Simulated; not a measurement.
Level of theory: DFT PBE, scalar-relativistic, plane waves, PAW. Settings: cutoff 420 eV, Γ-centred meshes spaced at most about 0.3 Å⁻¹ (2π included), Gaussian smearing. No spin polarisation in the final relaxations.

These are static total energies at zero pressure.

Compare these two cells of Al2InN3, each relaxed at this level.

A.

```
CELL_PARAMETERS angstrom
-1.62816 1.62816 6.93789
1.62816 -1.62816 6.93789
1.62816 1.62816 -6.93789
ATOMIC_POSITIONS crystal
Al 0.67484 0.67484 0.00000
Al 0.32516 0.32516 0.00000
In 0.00000 0.00000 0.00000
N 0.39857 0.89857 0.50000
N 0.10143 0.60143 0.50000
N 0.75000 0.25000 0.50000
```

B.

```
CELL_PARAMETERS angstrom
3.02738 0.00000 0.00000
-1.51369 2.62179 0.00000
0.00000 0.00000 7.51825
ATOMIC_POSITIONS crystal
Al 0.33333 0.66667 0.15551
Al 0.66667 0.33333 0.84449
In 0.00000 0.00000 0.50000
N 0.33333 0.66667 0.69684
N 0.66667 0.33333 0.30316
N 0.00000 0.00000 0.00000
```

Question: Which is lower in energy, and by how much?

Answer: A is lower, by 253 meV/atom. A has Al and In ordered on zinc blende sites, space group I-4m2 (No. 119), 12.3 Å³/atom and a gap of 1.64 eV on its mesh; B has Al and In ordered on rock salt sites, space group P-3m1 (No. 164), 9.9 Å³/atom and a gap of 2.37 eV. Counting N atoms around Al and In (those within 1.25 times the shortest such distance or 1.15 times the sum of covalent radii), A has Al 4, In 4 and B has Al 6, In 6. The lower one is the more open, so pressure narrows the difference. Both come from invented guesses.

Kohn–Sham gaps at this level usually fall short of measured ones. With atoms moved at random, P-3m1 came back. Other cells relaxed within their symmetry can be saddle points.

Timing: of two of the runs behind this (PBE cell relaxation; inputs of 6 atoms), the shorter took 20 s of wall time and the longer 89 s, on one thread of Arm Neoverse V2. Launch command: `dft run input.yaml --threads 1 --pin off --max-ram 2560MiB --backend cpu --events-out ev --progress --plain --runs-dir out`. The hosts were shared with other jobs. The program was a development build.
